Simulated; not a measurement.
## Relaxing caesium (dhcp)

All numbers below come from DFT, RPBE, plane waves (420 eV) with PAW, scalar-relativistic. (PAW data from PBE, frozen cores regenerated.)

k-point mesh 7×7×2, Fermi-Dirac smearing 0.1 eV, no spin polarisation. Cell and atoms relax.

Starting structure:

```yaml
crystal:
  lattice:
    - [5.385475234, 0.0, 0.0]
    - [-2.692737617, 4.6639583641, 0.0]
    - [0.0, 0.0, 17.5889621141]
  atoms:
    - { symbol: Cs, position: [0.0, 0.0, 0.0] }
    - { symbol: Cs, position: [0.0, 0.0, 0.5] }
    - { symbol: Cs, position: [0.3333333333, 0.6666666667, 0.25] }
    - { symbol: Cs, position: [0.6666666667, 0.3333333333, 0.75] }
hamiltonian:
  xc: rpbe
  pseudopotentials:
    kind: paw
    paw:
      Cs: "pseudopotentials/Cs.paw"
basis:
  ecutwfc: 420
  fft_grid_basis: typed
kpoints:
  mp_grid: { grid: [7, 7, 2], shift: [0, 0, 0] }
magnetization:
  spin_polarized: false
scf:
  occupations: { method: fermi_dirac, width: 0.1 }
relax:
  max_steps: 60
  f_tol: 0.01
  cell: {}
output:
  write_density: true
  write_potential: true
  elf: true
  volumetric_format: npy
```

Problem. What cell does the relaxation end in?

Solution. P6_3/mmc with a = 5.697 Å, c = 18.697 Å (c/a = 3.282); 131.38 Å³ per atom against 110.45 at the start (18.9 %).

Problem. How much energy does the relaxation gain?

Solution. 23.5 meV per atom.

Time and hardware: the RPBE relaxation behind this (4 atoms in its input) took 18 s of wall time on 2 threads of Intel Xeon 6975P-C (Granite Rapids). The host was shared, and the program was a development build.
